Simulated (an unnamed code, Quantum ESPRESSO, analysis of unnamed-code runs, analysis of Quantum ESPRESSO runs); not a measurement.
# Local vibrational mode of the U centre (hydride ion on a halide site) in LiF (LDA) (Quantum ESPRESSO)

Aim: the local vibrational mode of the U centre (hydride ion on a halide site) in LiF, to be set beside the measurement. Set-up: LDA, GBRV 1.5 LDA, 64-site cell, LDA lattice, k: the zone centre alone, start relaxed with the unnamed code. The model is a cell of 64 host atoms with 1 F taken out and 1 H put in. The frequencies come from force constants among the defect atom and its neighbours, with the masses of the isotopes named. A local or semilocal functional is the cheapest first rung.

What was measured. Threefold local mode of H-: 1024 cm⁻¹, by infrared absorption (4.2-77 K) (quoted in “Electronic Absorption and Internal and External Vibrational Data of Atomic and Molecular Ions Doped in Alkali Halide Crystals (NSRDS-NBS 52)”, 1974, S. C. Jain, A. V. R. Warrier, S. K. Agarwal, quoting earlier work (1969)). Threefold local mode of D-: 746 cm⁻¹, by infrared absorption (4.2-77 K) (quoted in “Electronic Absorption and Internal and External Vibrational Data of Atomic and Molecular Ions Doped in Alkali Halide Crystals (NSRDS-NBS 52)”, 1974, S. C. Jain, A. V. R. Warrier, S. K. Agarwal, quoting earlier work (1969)).

Calculated with Quantum ESPRESSO 7.5; Quantum ESPRESSO plane-wave DFT, LDA, GBRV 1.5 LDA potentials; relaxation of all atoms of a defect supercell.

## 1. Set-up

The cell holds 64 atoms: 32 Li, 31 F and 1 H. Cell: a = 7.824 Å, b = 7.824 Å, c = 7.824 Å, α = 90.0°, β = 90.0°, γ = 90.0°. It derives from LiF (space group Fm-3m). Nearest the centre at fractional (0.250, 0.500, 0.500): H31 at 0.00 Å, Li12 at 1.97 Å, Li19 at 1.97 Å, Li25 at 1.97 Å, Li28 at 1.97 Å, Li27 at 1.97 Å, Li57 at 1.97 Å, F14 at 2.77 Å.

The host's primitive cell comes from a first run (Quantum ESPRESSO plane-wave DFT, LDA, GBRV 1.5 LDA potentials; relaxation of cell and atoms of a defect-free cell): vectors of 2.766, 2.766 and 2.766 Å. That is 7.48 Å³ an atom, 8.4 % under the diffraction cell's volume. The supercell is built on it.

The start below was first relaxed with the unnamed code (plane-wave PAW DFT, LDA; 4.1 s).

## 2. Relaxation, charge 0

Every later number rests on the structure around the defect, so the atoms are relaxed at the host's lattice first.

File pw.in:

```
&CONTROL
  calculation = 'relax'
  prefix = 'pwscf'
  outdir = './tmp'
  pseudo_dir = './pseudo'
  tprnfor = .true.
  disk_io = 'low'
  nstep = 70
  forc_conv_thr = 0.00039
  etot_conv_thr = 0.0001
/
&SYSTEM
  ibrav = 0
  nat = 64
  ntyp = 3
  ecutwfc = 45
  ecutrho = 360
  nbnd = 161
  occupations = 'smearing'
  smearing = 'fd'
  degauss = 0.00073499
/
&ELECTRONS
  conv_thr = 6d-08
  electron_maxstep = 100
  mixing_beta = 0.5
/
&IONS
  ion_dynamics = 'bfgs'
/
ATOMIC_SPECIES
Li     6.9400 li_lda_v1.4.uspp.F.UPF
F     18.9984 f_lda_v1.4.uspp.F.UPF
H      1.0080 h_lda_v1.4.uspp.F.UPF
CELL_PARAMETERS angstrom
   7.8237794705    0.0000000000    0.0000000000
   0.0000000000    7.8237794705    0.0000000000
   0.0000000000    0.0000000000    7.8237794705
ATOMIC_POSITIONS crystal
Li     0.0000524122    0.0000000000    0.0000000000
Li     0.0001159828    0.2501159828    0.2501159828
Li     0.2500000000    0.0000000000    0.2499719987
Li     0.2500000000    0.2499719987    0.0000000000
F      0.0000700158    0.0000000000    0.2500700158
F      0.0000700158    0.2500700158    0.0000000000
F      0.2500000000    0.0000000000    0.0000000000
F      0.2500000000    0.2498786409    0.2498786409
Li    -0.0000280013    0.0000000000    0.5000000000
Li     0.0001159828    0.2501159828    0.7498840172
Li     0.2500000000    0.0000000000    0.7500280013
Li     0.2500000000    0.2488317091    0.5000000000
F      0.0000700158    0.0000000000    0.7499299842
F     -0.0001213591    0.2498786409    0.5000000000
F      0.2500000000    0.0000000000    0.5000000000
F      0.2500000000    0.2498786409    0.7501213591
Li    -0.0000280013    0.5000000000    0.0000000000
Li     0.0001159828    0.7498840172    0.2501159828
Li     0.2500000000    0.5000000000    0.2488317091
Li     0.2500000000    0.7500280013    0.0000000000
F     -0.0001213591    0.5000000000    0.2498786409
F      0.0000700158    0.7499299842    0.0000000000
F      0.2500000000    0.5000000000    0.0000000000
F      0.2500000000    0.7501213591    0.2498786409
Li    -0.0011682909    0.5000000000    0.5000000000
Li     0.0001159828    0.7498840172    0.7498840172
Li     0.2500000000    0.5000000000    0.7511682909
Li     0.2500000000    0.7511682909    0.5000000000
F     -0.0001213591    0.5000000000    0.7501213591
F     -0.0001213591    0.7501213591    0.5000000000
H      0.2500000000    0.5000000000    0.5000000000
F      0.2500000000    0.7501213591    0.7501213591
Li     0.4999475878    0.0000000000    0.0000000000
Li     0.4998840172    0.2501159828    0.2501159828
Li     0.7500000000    0.0000000000    0.2500524122
Li     0.7500000000    0.2500524122    0.0000000000
F      0.4999299842    0.0000000000    0.2500700158
F      0.4999299842    0.2500700158    0.0000000000
F      0.7500000000    0.0000000000    0.0000000000
F      0.7500000000    0.2500700158    0.2500700158
Li     0.5000280013    0.0000000000    0.5000000000
Li     0.4998840172    0.2501159828    0.7498840172
Li     0.7500000000    0.0000000000    0.7499475878
Li     0.7500000000    0.2499719987    0.5000000000
F      0.4999299842    0.0000000000    0.7499299842
F      0.5001213591    0.2498786409    0.5000000000
F      0.7500000000    0.0000000000    0.5000000000
F      0.7500000000    0.2500700158    0.7499299842
Li     0.5000280013    0.5000000000    0.0000000000
Li     0.4998840172    0.7498840172    0.2501159828
Li     0.7500000000    0.5000000000    0.2499719987
Li     0.7500000000    0.7499475878    0.0000000000
F      0.5001213591    0.5000000000    0.2498786409
F      0.4999299842    0.7499299842    0.0000000000
F      0.7500000000    0.5000000000    0.0000000000
F      0.7500000000    0.7499299842    0.2500700158
Li     0.5011682909    0.5000000000    0.5000000000
Li     0.4998840172    0.7498840172    0.7498840172
Li     0.7500000000    0.5000000000    0.7500280013
Li     0.7500000000    0.7500280013    0.5000000000
F      0.5001213591    0.5000000000    0.7501213591
F      0.5001213591    0.7501213591    0.5000000000
F      0.7500000000    0.5000000000    0.5000000000
F      0.7500000000    0.7499299842    0.7499299842
K_POINTS gamma
```

The run is started by

```
OMP_NUM_THREADS=1 mpirun -n 4 pw.x -in pw.in > pw.out
```

Log:

```text
This program is part of the open-source Quantum ESPRESSO suite
     for quantum simulation of materials; please cite
         "P. Giannozzi et al., J. Phys.:Condens. Matter 21 395502 (2009);
         "P. Giannozzi et al., J. Phys.:Condens. Matter 29 465901 (2017);
         "P. Giannozzi et al., J. Chem. Phys. 152 154105 (2020);
          URL
     in publications or presentations arising from this work. More details at

     gamma-point specific algorithms are used
     Message from routine setup:
     using ibrav=0 with symmetry is DISCOURAGED, use correct ibrav instead

     Subspace diagonalization in iterative solution of the eigenvalue problem:
     one sub-group per band group will be used
     scalapack distributed-memory algorithm (size of sub-group:  2*  2 procs)

     --------------------
     sticks:   dense  smooth     PW     G-vecs:    dense   smooth      PW
     Min        1563     780    193                93142    32948    4126
     Max        1566     782    196                93146    32962    4136
     Sum        6261    3125    777               372573   131827   16519

     Using Slab Decomposition

     bravais-lattice index     =            0
     lattice parameter (alat)  =      14.7848  a.u.
     unit-cell volume          =    3231.8143 (a.u.)^3
     number of atoms/cell      =           64
     number of atomic types    =            3
     number of electrons       =       314.00
     number of Kohn-Sham states=          161
     kinetic-energy cutoff     =      45.0000  Ry
     charge density cutoff     =     360.0000  Ry
     scf convergence threshold =      6.0E-08
     mixing beta               =       0.5000
     number of iterations used =            8  plain     mixing
     energy convergence thresh.=      1.0E-04
     force convergence thresh. =      3.9E-04
     Exchange-correlation=  SLA  PZ   NOGX NOGC
                           (   1   1   0   0   0   0   0)
     nstep                     =           70

     celldm(1)=  14.784800  celldm(2)=   0.000000  celldm(3)=   0.000000
     celldm(4)=   0.000000  celldm(5)=   0.000000  celldm(6)=   0.000000

     crystal axes: (cart. coord. in units of alat)
               a(1) = (   1.000000   0.000000   0.000000 )
               a(2) = (   0.000000   1.000000   0.000000 )
               a(3) = (   0.000000   0.000000   1.000000 )

     reciprocal axes: (cart. coord. in units 2 pi/alat)
               b(1) = (  1.000000  0.000000  0.000000 )
               b(2) = (  0.000000  1.000000  0.000000 )
               b(3) = (  0.000000  0.000000  1.000000 )

     PseudoPot. # 1 for Li read from file:
     li_lda_v1.4.uspp.F.UPF
     Pseudo is Ultrasoft, Zval =  3.0
     Generated by new atomic code, or converted to UPF format
     Using radial grid of  751 points,  5 beta functions with:
                l(1) =   0
                l(2) =   0
                l(3) =   0
                l(4) =   1
                l(5) =   1
     Q(r) pseudized with 10 coefficients,  rinner =    1.150   1.150   1.150

     PseudoPot. # 2 for F  read from file:
     f_lda_v1.4.uspp.F.UPF
     Pseudo is Ultrasoft, Zval =  7.0
     Generated by new atomic code, or converted to UPF format
     Using radial grid of  799 points,  4 beta functions with:
                l(1) =   0
                l(2) =   0
                l(3) =   1
                l(4) =   1
     Q(r) pseudized with  8 coefficients,  rinner =    0.950   0.950   0.950

     PseudoPot. # 3 for H  read from file:
     h_lda_v1.4.uspp.F.UPF
     Pseudo is Ultrasoft, Zval =  1.0
     Generated by new atomic code, or converted to UPF format
     Using radial grid of  615 points,  2 beta functions with:
                l(1) =   0
                l(2) =   0
     Q(r) pseudized with  8 coefficients,  rinner =    0.700

     atomic species   valence    mass     pseudopotential
     Li                3.00     6.94000     Li( 1.00)
     F                 7.00    18.99840     F ( 1.00)
     H                 1.00     1.00800     H ( 1.00)

     48 Sym. Ops., with inversion, found (40 have fractional translation)

   Cartesian axes

     site n.     atom                  positions (alat units)
         1        Li     tau(   1) = (   0.0000524   0.0000000   0.0000000  )
         2        Li     tau(   2) = (   0.0001160   0.2501160   0.2501160  )
         3        Li     tau(   3) = (   0.2500000   0.0000000   0.2499720  )
         4        Li     tau(   4) = (   0.2500000   0.2499720   0.0000000  )
         5        F      tau(   5) = (   0.0000700   0.0000000   0.2500700  )
         6        F      tau(   6) = (   0.0000700   0.2500700   0.0000000  )
         7        F      tau(   7) = (   0.2500000   0.0000000   0.0000000  )
         8        F      tau(   8) = (   0.2500000   0.2498786   0.2498786  )
         9        Li     tau(   9) = (  -0.0000280   0.0000000   0.5000000  )
        10        Li     tau(  10) = (   0.0001160   0.2501160   0.7498840  )
        11        Li     tau(  11) = (   0.2500000   0.0000000   0.7500280  )
        12        Li     tau(  12) = (   0.2500000   0.2488317   0.5000000  )
        13        F      tau(  13) = (   0.0000700   0.0000000   0.7499300  )
        14        F      tau(  14) = (  -0.0001214   0.2498786   0.5000000  )
        15        F      tau(  15) = (   0.2500000   0.0000000   0.5000000  )
        16        F      tau(  16) = (   0.2500000   0.2498786   0.7501214  )
        17        Li     tau(  17) = (  -0.0000280   0.5000000   0.0000000  )
        18        Li     tau(  18) = (   0.0001160   0.7498840   0.2501160  )
        19        Li     tau(  19) = (   0.2500000   0.5000000   0.2488317  )
        20        Li     tau(  20) = (   0.2500000   0.7500280   0.0000000  )
        21        F      tau(  21) = (  -0.0001214   0.5000000   0.2498786  )
        22        F      tau(  22) = (   0.0000700   0.7499300   0.0000000  )
        23        F      tau(  23) = (   0.2500000   0.5000000   0.0000000  )
        24        F      tau(  24) = (   0.2500000   0.7501214   0.2498786  )
        25        Li     tau(  25) = (  -0.0011683   0.5000000   0.5000000  )
        26        Li     tau(  26) = (   0.0001160   0.7498840   0.7498840  )
        27        Li     tau(  27) = (   0.2500000   0.5000000   0.7511683  )
        28        Li     tau(  28) = (   0.2500000   0.7511683   0.5000000  )
        29        F      tau(  29) = (  -0.0001214   0.5000000   0.7501214  )
        30        F      tau(  30) = (  -0.0001214   0.7501214   0.5000000  )
        31        H      tau(  31) = (   0.2500000   0.5000000   0.5000000  )
[...]
ethr =  1.18E-06,  avg # of iterations =  6.0

     total energy              =   -1972.82730805 Ry
     estimated scf accuracy    <       0.00022056 Ry

     iteration #  6     ecut=    45.00 Ry     beta= 0.50
     Davidson diagonalization with overlap
     ethr =  7.02E-08,  avg # of iterations =  3.0

     total energy              =   -1972.82719579 Ry
     estimated scf accuracy    <       0.00021411 Ry

     iteration #  7     ecut=    45.00 Ry     beta= 0.50
     Davidson diagonalization with overlap
     ethr =  6.82E-08,  avg # of iterations =  2.0

     total energy              =   -1972.82727339 Ry
     estimated scf accuracy    <       0.00013924 Ry

     iteration #  8     ecut=    45.00 Ry     beta= 0.50
     Davidson diagonalization with overlap
     ethr =  4.43E-08,  avg # of iterations =  2.0

     total energy              =   -1972.82728355 Ry
     estimated scf accuracy    <       0.00000996 Ry

     iteration #  9     ecut=    45.00 Ry     beta= 0.50
     Davidson diagonalization with overlap
     ethr =  3.17E-09,  avg # of iterations =  2.0

     total energy              =   -1972.82728583 Ry
     estimated scf accuracy    <       0.00000007 Ry

     iteration # 10     ecut=    45.00 Ry     beta= 0.50
     Davidson diagonalization with overlap
     ethr =  2.11E-11,  avg # of iterations =  5.0

     total energy              =   -1972.82728593 Ry
     estimated scf accuracy    <       0.00000015 Ry

     iteration # 11     ecut=    45.00 Ry     beta= 0.50
     Davidson diagonalization with overlap
     ethr =  2.11E-11,  avg # of iterations =  2.0

     End of self-consistent calculation

          k = 0.0000 0.0000 0.0000 (  8260 PWs)   bands (ev):

   -38.4823 -38.4226 -38.4226 -38.4199 -38.4199 -38.4199 -38.4082 -38.3925
   -38.3925 -38.3925 -38.3895 -38.3895 -38.3895 -38.3868 -38.3867 -38.3867
   -38.3866 -38.3866 -38.3844 -38.3714 -38.3678 -38.3678 -38.3678 -38.3635
   -38.3634 -38.3634 -38.3469 -38.3354 -38.3354 -38.3354 -38.3234 -38.3234
   -18.7517 -18.4106 -18.4105 -18.4013 -18.4013 -18.4013 -18.3664 -18.2609
   -18.2609 -18.2609 -18.2536 -18.2353 -18.2353 -18.2214 -18.2214 -18.2214
   -18.2202 -18.2202 -18.2202 -18.2189 -18.2189 -18.2189 -18.0386 -17.9480
   -17.9479 -17.9405 -17.9405 -17.9405 -17.9125 -17.8977 -17.8977  -2.4097
    -2.4097  -2.4097  -1.7840  -1.7452  -1.7452  -1.7452  -1.3866  -1.3866
    -1.3866  -1.3807  -1.3807  -1.3807  -1.3707  -1.3707  -1.3707  -1.2841
    -1.2691  -1.2691  -1.2691  -1.0456  -1.0456  -1.0456  -1.0382  -1.0382
    -1.0370  -1.0370  -1.0370  -0.8701  -0.8701  -0.8701  -0.6894  -0.5526
    -0.5526  -0.5508  -0.5508  -0.5508  -0.5087  -0.5087  -0.5083  -0.5083
    -0.5083  -0.4994  -0.4985  -0.4985  -0.4985  -0.2708  -0.2708  -0.2708
    -0.1010  -0.1010  -0.1010   0.0151   0.0151   0.0151   0.1665   0.1746
     0.1746   0.2695   0.2695   0.2695   0.4644   0.4644   0.4644   0.4676
     0.4676   0.4676   0.4730   0.4730   0.4730   0.6055   0.6055   0.6055
     0.7797   0.7797   0.7797   0.7844   0.7862   0.7862   0.7862   0.7881
     0.7881   0.7976   0.7976   0.7976   0.8077   0.8077   0.8081   0.8081
     0.8081   1.0421   1.0421   1.0421   3.3893  10.8469  11.9282  11.9282
    11.9283

     the Fermi energy is     5.7019 ev

!    total energy              =   -1972.82728590 Ry
     estimated scf accuracy    <       0.00000004 Ry
     smearing contrib. (-TS)   =       0.00000000 Ry
     internal energy E=F+TS    =   -1972.82728590 Ry

     The total energy is F=E-TS. E is the sum of the following terms:
     one-electron contribution =    -811.44738122 Ry
     hartree contribution      =     530.10973577 Ry
     xc contribution           =    -393.05566389 Ry
     ewald contribution        =   -1298.43397656 Ry

     convergence has been achieved in  11 iterations

     Forces acting on atoms (cartesian axes, Ry/au):

     atom    1 type  1   force =    -0.00005367    0.00000000   -0.00000000
     atom    2 type  1   force =     0.00007301    0.00007301    0.00007301
     atom    3 type  1   force =     0.00000000    0.00000000   -0.00010676
     atom    4 type  1   force =     0.00000000   -0.00010676    0.00000000
     atom    5 type  2   force =    -0.00000116    0.00000000   -0.00000116
     atom    6 type  2   force =    -0.00000116   -0.00000116    0.00000000
     atom    7 type  2   force =     0.00000000    0.00000000    0.00000000
     atom    8 type  2   force =     0.00000000   -0.00000474   -0.00000474
     atom    9 type  1   force =    -0.00010676   -0.00000000    0.00000000
     atom   10 type  1   force =     0.00007301    0.00007301   -0.00007301
     atom   11 type  1   force =     0.00000000    0.00000000    0.00010676
     atom   12 type  1   force =    -0.00000000    0.00024381   -0.00000000
     atom   13 type  2   force =    -0.00000116   -0.00000000    0.00000116
     atom   14 type  2   force =    -0.00000474   -0.00000474    0.00000000
     atom   15 type  2   force =     0.00000000    0.00000000    0.00000000
     atom   16 type  2   force =    -0.00000000   -0.00000474    0.00000474
[...]
atom   57 type  1   force =    -0.00024381    0.00000000    0.00000000
     atom   58 type  1   force =    -0.00007301   -0.00007301   -0.00007301
     atom   59 type  1   force =     0.00000000    0.00000000    0.00010676
     atom   60 type  1   force =     0.00000000    0.00010676    0.00000000
     atom   61 type  2   force =     0.00000474   -0.00000000    0.00000474
     atom   62 type  2   force =     0.00000474    0.00000474    0.00000000
     atom   63 type  2   force =     0.00000000    0.00000000    0.00000000
     atom   64 type  2   force =     0.00000000    0.00000116    0.00000116

     Total force =     0.000800     Total SCF correction =     0.000026

     BFGS Geometry Optimization
     Energy error            =      6.4E-07 Ry
     Gradient error          =      2.4E-04 Ry/Bohr

     bfgs converged in   1 scf cycles and   0 bfgs steps
     (criteria: energy <  1.0E-04 Ry, force <  3.9E-04 Ry/Bohr)

     End of BFGS Geometry Optimization

     Final energy             =   -1972.8272859039 Ry
Begin final coordinates

ATOMIC_POSITIONS (crystal)
Li               0.0000524122        0.0000000000        0.0000000000
Li               0.0001159828        0.2501159828        0.2501159828
Li               0.2500000000        0.0000000000        0.2499719987
Li               0.2500000000        0.2499719987        0.0000000000
F                0.0000700158        0.0000000000        0.2500700158
F                0.0000700158        0.2500700158        0.0000000000
F                0.2500000000        0.0000000000        0.0000000000
F                0.2500000000        0.2498786409        0.2498786409
Li              -0.0000280013        0.0000000000        0.5000000000
Li               0.0001159828        0.2501159828        0.7498840172
Li               0.2500000000        0.0000000000        0.7500280013
Li               0.2500000000        0.2488317091        0.5000000000
F                0.0000700158        0.0000000000        0.7499299842
F               -0.0001213591        0.2498786409        0.5000000000
F                0.2500000000        0.0000000000        0.5000000000
F                0.2500000000        0.2498786409        0.7501213591
[...]
Li               0.5011682909        0.5000000000        0.5000000000
Li               0.4998840172        0.7498840172        0.7498840172
Li               0.7500000000        0.5000000000        0.7500280013
Li               0.7500000000        0.7500280013        0.5000000000
F                0.5001213591        0.5000000000        0.7501213591
F                0.5001213591        0.7501213591        0.5000000000
F                0.7500000000        0.5000000000        0.5000000000
F                0.7500000000        0.7499299842        0.7499299842
End final coordinates

=------------------------------------------------------------------------------=
   JOB DONE.
=------------------------------------------------------------------------------=
```

No atom moved by 0.005 Å in the relaxation.

Neighbours of H31 at the end:

```tsv
atom	distance (Å)
Li12	1.965
Li19	1.965
Li28	1.965
Li27	1.965
Li57	1.965
Li25	1.965
F14	2.767
F30	2.767
F24	2.767
F21	2.767
F16	2.767
F29	2.767
F32	2.767
F46	2.767
F8	2.767
F61	2.767
```

[end of part 1 of 2]

[Logs are printed without paths, hosts, clocks, repeated set-up lines and the standing remarks that a program may print on its own settings, such as how far it seeks lower states.]

[Hosts, paths, dates, database ids (printed as entryN), source tags and the programs' standing remarks are cut or masked in the printed files.]

[For some hosts the program warned that the k-mesh of the response run may be too coarse for force constants and the static dielectric constant; such warnings are not shown here.]
